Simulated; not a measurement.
## BaZnF4, a known structure type with other elements, at an estimated volume

```yaml
crystal:
  lattice:
    - [4.11346, 0.00000, 0.00000]
    - [2.05673, -7.23073, 0.00000]
    - [0.00000, 0.00000, -5.80432]
  atoms:
    - { symbol: Ba, position: [0.85167, 0.29666, 0.46270] }
    - { symbol: Ba, position: [0.14833, 0.70334, 0.96270] }
    - { symbol: Zn, position: [0.41436, 0.17128, 0.00000] }
    - { symbol: Zn, position: [0.58564, 0.82872, 0.50000] }
    - { symbol: F, position: [0.30405, 0.39190, 0.19500] }
    - { symbol: F, position: [0.69595, 0.60810, 0.69500] }
    - { symbol: F, position: [0.33456, 0.33088, 0.73320] }
    - { symbol: F, position: [0.66544, 0.66912, 0.23320] }
    - { symbol: F, position: [0.47498, 0.05004, 0.31000] }
    - { symbol: F, position: [0.52502, 0.94996, 0.81000] }
    - { symbol: F, position: [0.92130, 0.15740, 0.00830] }
    - { symbol: F, position: [0.07870, 0.84260, 0.50830] }
```

Level: PBEsol, no spin polarisation; 420 eV; 7×7×5 Γ-centred mesh; fermi-dirac occupations (width 0.1 eV); the program, fixed geometry.

What is the band gap?

The gap is 4.60 eV, indirect (the least direct gap found is 4.63 eV). A semilocal functional usually gives too small a gap.

Is the cell too large or too small?

The pressure is 3.3 GPa (compression positive), so with the atoms held at these fractions the cell would first expand.

Where is the largest force?

The largest is on F8 (and as large on other atoms): 0.69 eV/Å, components (0.00, 0.44, 0.53). It makes 177° with the line to a nearest neighbour, Zn4 at 1.93 Å, pointing away from it.

Describe some of the short contacts.

Zn–F at 1.93 Å: least valence density 0.58 e/Å³ and ELF 0.17 there. Ba–F at 2.60 Å: least valence density 0.24 e/Å³ and ELF 0.10 there, a closed-shell (ionic or weak) contact. Both are smooth PAW fields, read partly inside the augmentation spheres.

Origin: a known structure type with other elements, at an estimated volume, so it need not be a known compound.

Timing: the run behind this (12 atoms in its input) took 56 s of wall time on one thread (processor not recorded). Command: `dft run input.yaml --threads 1 --pin off --max-ram 2560MiB --backend cpu --events-out ev --progress --plain --runs-dir out`. The program was a development build.
